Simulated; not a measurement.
# The stack of 2H-MoTe2 under 1T-PtS2, shifted by a third of the diagonal between two gates

Aim: charge, voltage and capacitance of the stack of 2H-MoTe2 under 1T-PtS2, shifted by a third of the diagonal in a field-effect set-up.

Calculated with an electronic-structure code; plane-wave DFT, PBE-D3(BJ), built-in PAW, in the first sound run; inputs show where later runs differ.

## 1. The starting structure

The cell holds 6 atoms: 2 Te, 1 Mo, 2 S and 1 Pt. Cell: a = 3.560 Å, b = 3.560 Å, c = 48.838 Å, α = 90.0°, β = 90.0°, γ = 120.0°. Regions: layer 1: 2H-MoTe2, 3 atoms (2 Te and 1 Mo); layer 2: 1T-PtS2, 3 atoms (2 S and 1 Pt). Vacuum lies along c.

## 2. Relaxation

The starting cell is a guess, so the in-plane lattice and the atoms are relaxed first, with the slab cut off from its images along the normal.

Contents of input.yaml:

```yaml
crystal:
  lattice:
    - [3.56, 0.0, 0.0]
    - [-1.78, 3.0830504375, 0.0]
    - [0.0, 0.0, 48.8381890223]
  atoms:
    - { symbol: Te, position: [0.3333333333, 0.6666666667, 0.4084918053] }
    - { symbol: Mo, position: [0.0, 0.0, 0.4471306523] }
    - { symbol: Te, position: [0.3333333333, 0.6666666667, 0.4857694994] }
    - { symbol: S, position: [0.0, 0.0, 0.5502682054] }
    - { symbol: Pt, position: [0.3333333333, 0.6666666667, 0.5708882001] }
    - { symbol: S, position: [0.6666666667, 0.3333333333, 0.5915081947] }
  periodic: [true, true, false]
kpoints:
  mp_grid: { grid: [12, 12, 1] }
hamiltonian:
  xc: pbe
  dispersion: d3bj
scf:
  occupations: { method: fermi_dirac, width: 0.05 }
  convergence: { dr2_threshold: 1.0e-09 }
relax:
  f_tol: 0.004
  max_steps: 90
  cell: {}
output:
  write_potential: true
  write_density: true
  volumetric_format: npy
```

Started as:

```bash
dft run input.yaml --threads 4 --pin off --max-ram 12288MiB --backend cpu --events-out ev --progress --plain --runs-dir out
```

Numbers of over 12 decimals in the logs are rounded to 6 here.

What it wrote:

```text
Warning: relax.cell: scf.convergence.dr2_threshold = 1e-9 eV is looser than the 1.67291685436e-10 eV advised for a relaxation that steers and ends on the stress (1e-10 eV for each atom of the cell: 6, times the square of relax.cell.stress_2d_tol = 0.05 N/m over 18.9 Å (the atoms' height at the walk's start and 5 Å past either face), 2.640e-2 GPa, over a crystal's default 0.05). What an SCF threshold leaves in a stress goes as its square root, and in the free energy as the threshold itself, and one threshold admits the most on a small cell: [figures from the program's tests cut] Set scf.convergence.dr2_threshold to 1.67291685436e-10 eV or tighter. [rest of the remark cut]
Engine: dft, aarch64-unknown-linux-gnu
Pseudopotentials: kind: paw
Pseudopotential: Te, paw, valence charge 16, recommended cutoff 420 eV (normal), Te.paw
Pseudopotential: Mo, paw, valence charge 14, recommended cutoff 420 eV (normal), Mo.paw
Pseudopotential: S, paw, valence charge 6, recommended cutoff 420 eV (normal), S.paw
Pseudopotential: Pt, paw, valence charge 18, recommended cutoff 420 eV (normal), Pt.paw
Functional definition: PBE
  parameter kappa = 0.804
  parameter beta = 0.066725
  exchange = pbe_x(kappa = kappa, mu = beta*pi^2/3)
  correlation = pbe_c(beta = beta)
Crystal: 6 atoms, lattice volume = 536.031 Å³
Basis set: ecut = 420 eV, 10369 PW (Γ), exchange–correlation on 48×48×720 points (8 copies of the dense FFT grid, shifted against one another)
Bands: 46, of which v1, the nominal top of the filled ones, is band 38 counted from 1 (37 counted from 0)
Symmetry: 6 space group operations
Space group: P3m1 (ITA 156), of the structure as read, at distance tolerance 8.1e-5 Å
k-points: 19 of 144 (time reversal used)
Non-local potential: Te, projectors of the file, l = 0: 2, l = 1: 2, l = 2: 2, l = 3: 2
Non-local potential: Mo, projectors of the file, l = 0: 3, l = 1: 2, l = 2: 2, l = 3: 1
Non-local potential: S, projectors of the file, l = 0: 2, l = 1: 2, l = 2: 2
Non-local potential: Pt, projectors of the file, l = 0: 3, l = 1: 2, l = 2: 2, l = 3: 1
PAW form: soft (Blöchl's): semilocal exchange-correlation on the pseudo side does not see the compensation charge
PAW one-centre angular grid: Te, 590 points (default); XC on 64 Gauss nodes
PAW one-centre angular grid: Mo, 590 points (default); XC on 64 Gauss nodes
PAW one-centre angular grid: S, 110 points (default); XC on 64 Gauss nodes
PAW one-centre angular grid: Pt, 590 points (default); XC on 64 Gauss nodes
Initial density: superposition of atomic densities (neutral atoms: chi_scale 0, normalization atom), corrected by the library's trained network
Initial wavefunctions: pseudopotential atomic-orbital guess
Functional: x = pbe(κ = 0.804, μ = 0.219515), c = pbe(β = 0.066725)
SCF iter   1: F=—  HF=-33246.536457 eV  |F-HF|=—  |Δ(HF+E_count)|=         —  Δρ=2.45e-3  dr2=3.65e-1  ethr=1.77e-3  ⟨swp⟩=20.6  Hψ=6720  notcnv=0
preconditioner: auto → Resta (q_TF=auto, 1.970 Å⁻¹)  ε∞=2.5  [insulator: Δε(μ)=1.074 eV  Ē_g=8.171 eV  σ=0.050 eV  W_gap=1.00  n_scr=30 (ndim 8)  ℏωp=10.1 eV  f_vac=0.739  D(μ)=0.00/eV (n_scr^D=0)  ε∞_Penn≈2.5  vacuum switching on, ρ_ref=4.8e-3 e/Å³]
SCF iter   2: F=—  HF=-33246.606773 eV  |F-HF|=—  |Δ(HF+E_count)|=   7.03e-2  Δρ=4.15e-3  dr2=2.29e0  ethr=4.80e-4  ⟨swp⟩=4.6  Hψ=1586  notcnv=0  defer=21  recentre
preconditioner: auto → LDOS  [metal: Δε(μ)=0.045 eV  Ē_g=8.409 eV  σ=0.050 eV  W_gap=0.22  n_scr=30 (ndim 8)  ℏωp=10.1 eV  f_vac=0.739  D(μ)=1.77/eV (n_scr^D=12)  β→1.0]
SCF iter   3: F=—  HF=-33246.520340 eV  |F-HF|=—  |Δ(HF+E_count)|=   8.64e-2  Δρ=1.58e-3  dr2=1.42e-1  ethr=4.80e-4  ⟨swp⟩=4.1  Hψ=1518  notcnv=0  defer=29
SCF iter   4: F=—  HF=-33246.516048 eV  |F-HF|=—  |Δ(HF+E_count)|=   4.29e-3  Δρ=9.00e-4  dr2=6.53e-2  ethr=1.86e-4  ⟨swp⟩=3.7  Hψ=1353  notcnv=0  defer=22
SCF iter   5: F=—  HF=-33246.511839 eV  |F-HF|=—  |Δ(HF+E_count)|=   4.21e-3  Δρ=5.33e-4  dr2=5.30e-3  ethr=8.59e-5  ⟨swp⟩=2.7  Hψ=1178  notcnv=0  defer=22
SCF iter   6: F=—  HF=-33246.511646 eV  |F-HF|=—  |Δ(HF+E_count)|=   1.93e-4  Δρ=2.33e-4  dr2=6.69e-4  ethr=6.97e-6  ⟨swp⟩=3.0  Hψ=1345  notcnv=0  defer=22
SCF iter   7: F=—  HF=-33246.511734 eV  |F-HF|=—  |Δ(HF+E_count)|=   8.86e-5  Δρ=1.66e-4  dr2=5.23e-4  ethr=8.81e-7  ⟨swp⟩=3.1  Hψ=1734  notcnv=0  defer=22
SCF iter   8: F=—  HF=-33246.511689 eV  |F-HF|=—  |Δ(HF+E_count)|=   4.58e-5  Δρ=7.76e-5  dr2=1.43e-4  ethr=6.89e-7  ⟨swp⟩=2.5  Hψ=1119  notcnv=0  defer=22
SCF iter   9: F=—  HF=-33246.511672 eV  |F-HF|=—  |Δ(HF+E_count)|=   1.65e-5  Δρ=3.41e-5  dr2=2.41e-5  ethr=1.88e-7  ⟨swp⟩=2.9  Hψ=1514  notcnv=0  defer=22
SCF iter  10: F=—  HF=-33246.511718 eV  |F-HF|=—  |Δ(HF+E_count)|=   4.55e-5  Δρ=1.16e-5  dr2=1.44e-6  ethr=3.17e-8  ⟨swp⟩=3.2  Hψ=1518  notcnv=0  defer=22
SCF iter  11: F=—  HF=-33246.511800 eV  |F-HF|=—  |Δ(HF+E_count)|=   8.18e-5  Δρ=3.33e-6  dr2=5.05e-8  ethr=1.90e-9  ⟨swp⟩=3.4  Hψ=1723  notcnv=0  defer=21
SCF iter  12: F=—  HF=-33246.511800 eV  |F-HF|=—  |Δ(HF+E_count)|=   5.08e-8  Δρ=1.41e-6  dr2=2.07e-8  ethr=6.64e-11  ⟨swp⟩=3.4  Hψ=1953  notcnv=0  defer=21
SCF iter  13: F=-33246.511800 eV  HF=-33246.511800 eV  |F-HF|=4.80e-9  |Δ(HF+E_count)|=   2.36e-9  Δρ=4.87e-7  dr2=9.63e-10  ethr=1.32e-12  ⟨swp⟩=11.2  Hψ=7747  notcnv=0
SCF 1 converged in 13 iterations: F = -33246.511800 eV  dr2 = 9.63e-10
  greatest PAW one-centre occupation: 1.000 electrons in one spin orbital (limit 2), on the Pt atom at site 4 (counted from 0), in its partial waves of l = 0
relax step   1: F+E_penalty+E_count = -33246.51179957 eV  Δ(F+E_penalty+E_count) = +0.000e0 eV  max|allowed force component| = 3.197e0 eV/Å  Δτ_max = 0.0000 Å  P = +6.706 N/m  Ω = 536.031 Å³  fix = [c, alpha, beta]  reactions: c +0.000 N/m  (13 SCF iters, accepted)
Crystal: 6 atoms, lattice volume = 534.233 Å³
Basis set: ecut = 420 eV, 10345 PW (Γ), exchange–correlation on 48×48×720 points (8 copies of the dense FFT grid, shifted against one another)
Initial density: handed on by an earlier stage of this run
Initial wavefunctions: those handed on with the density
iter 1 solved again at ethr=3.48e-4 eV; its pass at ethr=3.10e-3 eV (dr2=2.64e-1 eV) is discarded
SCF iter   1: F=—  HF=-33247.261904 eV  |F-HF|=—  |Δ(HF+E_count)|=         —  Δρ=7.05e-3  dr2=2.73e-1  ethr=3.48e-4  ⟨swp⟩=2.6  Hψ=5926  notcnv=0
preconditioner: auto → Resta (q_TF=auto, 1.971 Å⁻¹)  ε∞=2.6  [insulator: Δε(μ)=0.696 eV  Ē_g=8.146 eV  σ=0.050 eV  W_gap=1.00  n_scr=30 (ndim 8)  ℏωp=10.2 eV  f_vac=0.739  D(μ)=0.01/eV (n_scr^D=0)  ε∞_Penn≈2.6  vacuum switching on, ρ_ref=4.8e-3 e/Å³]
[...]
SCF 3 converged in 15 iterations: F = -33247.270793 eV  dr2 = 2.21e-10
relax step   3: F+E_penalty+E_count = -33247.27079338 eV  Δ(F+E_penalty+E_count) = -5.231e-2 eV  max|allowed force component| = 4.843e-1 eV/Å  Δτ_max = 0.1930 Å  P = +1.330 N/m  Ω = 512.546 Å³  energy of the carried Pulay correction = +1.229e-3 eV  fix = [c, alpha, beta]  reactions: c +0.000 N/m  (15 SCF iters, accepted)
[...]
relax step   4: F+E_penalty+E_count = -33247.32523631 eV  Δ(F+E_penalty+E_count) = -5.444e-2 eV  max|allowed force component| = 4.826e-2 eV/Å  Δτ_max = 0.1520 Å  P = +0.116 N/m  Ω = 523.676 Å³  energy of the carried Pulay correction = +6.400e-4 eV  fix = [c, alpha, beta]  reactions: c +0.000 N/m  (14 SCF iters, accepted)
[...]
relax step   5: F+E_penalty+E_count = -33247.32567506 eV  Δ(F+E_penalty+E_count) = -4.388e-4 eV  max|allowed force component| = 7.027e-2 eV/Å  Δτ_max = 0.0488 Å  P = +0.050 N/m  Ω = 525.542 Å³  energy of the carried Pulay correction = +5.424e-4 eV  fix = [c, alpha, beta]  reactions: c +0.000 N/m  (14 SCF iters, accepted)
[...]
relax step   6: F+E_penalty+E_count = -33247.32629824 eV  Δ(F+E_penalty+E_count) = -6.232e-4 eV  max|allowed force component| = 1.231e-2 eV/Å  Δτ_max = 0.0177 Å  P = +0.055 N/m  Ω = 524.447 Å³  energy of the carried Pulay correction = +5.997e-4 eV  fix = [c, alpha, beta]  reactions: c +0.000 N/m  (13 SCF iters, accepted)
[...]
relax step   7: F+E_penalty+E_count = -33247.32630716 eV  Δ(F+E_penalty+E_count) = -8.919e-6 eV  max|allowed force component| = 7.053e-3 eV/Å  Δτ_max = 0.0011 Å  P = +0.030 N/m  Ω = 524.497 Å³  energy of the carried Pulay correction = +5.970e-4 eV  fix = [c, alpha, beta]  reactions: c +0.000 N/m  (9 SCF iters, accepted)
[...]
relax step   8: F+E_penalty+E_count = -33247.32630674 eV  Δ(F+E_penalty+E_count) = +4.188e-7 eV  max|allowed force component| = 1.259e-4 eV/Å  Δτ_max = 0.0005 Å  P = +0.001 N/m  Ω = 524.587 Å³  energy of the carried Pulay correction = +5.923e-4 eV  fix = [c, alpha, beta]  reactions: c +0.000 N/m  (8 SCF iters, accepted)
Initial wavefunctions: pseudopotential atomic-orbital guess (no wavefunctions were taken with the density)
iter 1 solved again at ethr=1.28e-7 eV; its pass at ethr=3.10e-3 eV (dr2=9.73e-5 eV) is discarded
SCF iter   1: F=—  HF=-33247.325715 eV  |F-HF|=—  |Δ(HF+E_count)|=         —  Δρ=1.76e-5  dr2=2.50e-7  ethr=1.28e-7  ⟨swp⟩=6.4  Hψ=10399  notcnv=0
preconditioner: auto → Resta (q_TF=auto, 1.977 Å⁻¹)  ε∞=2.6  [insulator: Δε(μ)=0.672 eV  Ē_g=8.024 eV  σ=0.050 eV  W_gap=1.00  n_scr=30 (ndim 8)  ℏωp=10.3 eV  f_vac=0.735  D(μ)=0.00/eV (n_scr^D=0)  ε∞_Penn≈2.6  vacuum switching on, ρ_ref=4.7e-3 e/Å³]
SCF iter   2: F=—  HF=-33247.325752 eV  |F-HF|=—  |Δ(HF+E_count)|=   3.74e-5  Δρ=8.68e-6  dr2=5.85e-8  ethr=3.29e-10  ⟨swp⟩=4.1  Hψ=2498  notcnv=0
SCF iter   3: F=—  HF=-33247.325752 eV  |F-HF|=—  |Δ(HF+E_count)|=   6.03e-8  Δρ=1.85e-6  dr2=6.43e-8  ethr=7.70e-11  ⟨swp⟩=2.9  Hψ=1784  notcnv=0
SCF iter   4: F=—  HF=-33247.325752 eV  |F-HF|=—  |Δ(HF+E_count)|=   3.73e-9  Δρ=1.01e-6  dr2=1.79e-8  ethr=7.70e-11  ⟨swp⟩=2.9  Hψ=1340  notcnv=0
SCF iter   5: F=—  HF=-33247.325752 eV  |F-HF|=—  |Δ(HF+E_count)|=   1.08e-9  Δρ=4.52e-7  dr2=2.65e-9  ethr=2.36e-11  ⟨swp⟩=2.4  Hψ=1307  notcnv=0
SCF iter   6: F=-33247.325752 eV  HF=-33247.325752 eV  |F-HF|=3.93e-10  |Δ(HF+E_count)|=  3.35e-10  Δρ=2.26e-7  dr2=4.57e-10  ethr=1.32e-12  ⟨swp⟩=16.9  Hψ=6862  notcnv=0
SCF 9 converged in 6 iterations: F = -33247.325752 eV  dr2 = 4.57e-10
relax step   9: F+E_penalty+E_count = -33247.32575224 eV  Δ(F+E_penalty+E_count) = +5.545e-4 eV  max|allowed force component| = 1.949e-4 eV/Å  Δτ_max = 0.0000 Å  P = -0.002 N/m  Ω = 524.587 Å³  fix = [c, alpha, beta]  reactions: c -0.000 N/m  stress off target by 1.56e-3 N/m on what of the cell is left free  SCF on the basis re-selected at this cell (its energy is not comparable with the rows above)  (6 SCF iters)
basis re-selected at this cell: Δ(F+E_penalty+E_count) = +5.545e-4 eV, ΔP = -0.002 N/m vs the last step (what re-selecting the basis moved, of the pressure what is left beyond the Pulay correction that the steps carried, after the strain that the cell walked since its last selection, with what the two solves' SCF thresholds leave and, on support functions, any second-order correction that the steps lacked; it is no m [...]
WARN: The output density's exchange-correlation potential varies sharply where the density is thin. Do not read a vacuum level from v_tot or v_xc, or from such a field of the output density. On a cell that repeats whose density bears no net charge and no dipole along the vacuum's axis use v_es (v_loc + v_h of the components); under efield.dipole_correction with no amplitude use v_es + v_field, which holds any externa [...]
SCF converged after 6 iterations
Free energy (F): -33247.325752 eV
Harris-Foulkes:  -33247.325752 eV  (|F-HF|=3.93e-10)
Internal energy: -33247.325653 eV  (E = F + TS)
E sigma→0 (E₀):  -33247.325703 eV
Entropy (-TS):   -0.000099 eV (-0.017 meV/atom)
Fermi energy:    -4.747576 eV
--- Per-component energies (eV) ---
  E_band       = -2172.512896
  E_kinetic    = 1654.865519
  E_local      = -417656.704003  (includes V_loc(G=0)·N_el)
  E_nonlocal   = -221.105978
  E_hartree    = 208084.667403
  E_xc         = -888.773480
  E_vxc        = -916.030680  (∫ρ·V_xc dr)
  E_paw        = -23180.854205  (= ΣΔE_a)
  E_vpaw       = -1202.876219  (= ΣTr[D̂ρ^β])
  E_aug_tail   = -0.000104  (compensation charges beyond the density's cutoff)
  E_ewald      = 198963.004631
  E_disp       = -2.425437  (pairwise vdW)
  E_smearing   = -0.000099  (= −TS)
  E_closure    = 0.000000  (closes the sum)
  Σ components = -33247.325752   (vs F -33247.325752, Δ=0.00e0)
--- Forces (eV/Å), atoms counted from 1 ---
  atom   1  Te     0.00000000    -0.00000000    -0.00006551
  atom   2  Mo    -0.00000000     0.00000000     0.00011624
  atom   3  Te     0.00000000    -0.00000000     0.00002681
  atom   4  S     -0.00000000     0.00000000    -0.00019534
  atom   5  Pt     0.00000000     0.00000000     0.00000239
  atom   6  S      0.00000000    -0.00000000     0.00011258
  max |Σ_I F_I| component: 2.82e-6 eV/Å
--- 2D stress c σ (N/m, compression-positive) ---
       -0.001559      -0.000000       0.000000
        0.000000      -0.001559       0.000000
        0.000000       0.000000      -0.000000
  P = ½ c Tr σ = -0.0016 N/m
--- Band table (eV; the first three rows and the last of 19) ---
  k-point 0: bands = [... 34 lower, -6.1520, -5.8769, -5.8769, -5.2251, -2.9556, -2.9556, -1.8954, -1.8954, ... 4 higher]
  k-point 1: bands = [... 34 lower, -6.2226, -6.0048, -5.7273, -5.1932, -3.3746, -3.0768, -2.2865, -2.1396, ... 4 higher]
  k-point 2: bands = [... 34 lower, -6.2900, -6.2780, -5.7378, -5.3803, -4.0333, -3.3041, -2.9717, -2.7269, ... 4 higher]
  k-point 18: bands = [... 34 lower, -6.8714, -6.8490, -6.7586, -5.0605, -4.1413, -4.0526, -3.8608, -3.0805, ... 4 higher]
  the weakly bound empty levels are not read free of the cell's end (no_gap_told)
--- Relaxed structure (8 steps of the walk, 8 accepted, 1 SCFs on fresh bases) ---
  F+E_penalty+E_count = -33247.32575224 eV   max|allowed force component| = 1.949e-4 eV/Å   (the final SCF, on the basis selected at the relaxed cell)
  cell:  # Å, volume = 524.5870 Å³
    - [3.521792, -1.41399131002406e-18, 0]
    - [-1.760896, 3.049961, 0]
    - [0, 0, 48.8381890223]
  atoms:
    - { symbol: Te, position: [0.333333, 0.666667, 0.409802] }
    - { symbol: Mo, position: [-1.2183728525034396e-17, -2.1587669922548897e-17, 0.446831] }
    - { symbol: Te, position: [0.333333, 0.666667, 0.483917] }
    - { symbol: S, position: [-9.936034434806194e-18, -2.158766992254873e-17, 0.545541] }
    - { symbol: Pt, position: [0.333333, 0.666667, 0.571129] }
    - { symbol: S, position: [0.666667, 0.333333, 0.596835] }
```

The job ended after 2.3 min (4 threads of Arm Neoverse V2, shared host; peak memory 1.2 GiB; 8.7 min of CPU time).

Step by step:

| step | energy less that of the first step (eV) | largest force component (eV/Å) | volume (Å³) |
| --- | --- | --- | --- |
| 1 | 0.0000 | 3.1965 | 536.03 |
| 2 | -0.7067 | 1.1551 | 534.23 |
| 3 | -0.7590 | 0.4843 | 512.55 |
| 4 | -0.8134 | 0.0483 | 523.68 |
| 5 | -0.8139 | 0.0703 | 525.54 |
| 6 | -0.8145 | 0.0123 | 524.45 |
| 7 | -0.8145 | 0.0071 | 524.50 |
| 8 | -0.8145 | 0.0001 | 524.59 |
| 9* | -0.8140 | 0.0002 | 524.59 |

Relaxation steps marked * repeat the geometry before them on a plane-wave basis chosen anew for their cell, so energy and pressure can jump there.

The run keeps the 6 symmetry operations that it works with, so distortions that break them were not tested.

| cell as run | before | after | change |
| --- | --- | --- | --- |
| a (Å) | 3.560 | 3.522 | -1.1 % |
| b (Å) | 3.560 | 3.522 | -1.1 % |

The atoms that moved most (Å, along periodic axes as changes of fractional coordinates times the final cell, across vacuum about the mean position):

| atom | dx | dy | dz | length |
| --- | --- | --- | --- | --- |
| S6 | 0.000 | 0.000 | 0.260 | 0.260 |
| S4 | 0.000 | 0.000 | -0.231 | 0.231 |
| Te3 | 0.000 | 0.000 | -0.090 | 0.090 |
| Te1 | 0.000 | 0.000 | 0.064 | 0.064 |
| Mo2 | 0.000 | 0.000 | -0.015 | 0.015 |
| Pt5 | 0.000 | 0.000 | 0.012 | 0.012 |

Final coordinates:

```xyz
6
Lattice="3.5218 0.0000 0.0000 -1.7609 3.0500 0.0000 0.0000 0.0000 48.8382" Properties=species:S:1:pos:R:3
Te    0.0000    2.0333   20.0140
Mo    0.0000    0.0000   21.8224
Te    0.0000    2.0333   23.6337
S     0.0000    0.0000   26.6433
Pt    0.0000    2.0333   27.8929
S     1.7609    1.0167   29.1484
```

The lattice constant a goes from 3.560 to 3.522 Å.

(Part 1 of 4 ends here.)

[Logs are printed without paths, hosts, clocks, repeated set-up lines and the standing remarks that a program may print on its own settings, such as how far it seeks lower states.]

[Hosts, paths, dates, database ids (printed as entryN), source tags and the programs' standing remarks are cut or masked in the printed files.]

[Maps of the electrostatic potential energy from the program leave out the sawtooth potential of an applied field or a dipole correction, so their vacuum need not be flat; planar profiles and work functions include it.]
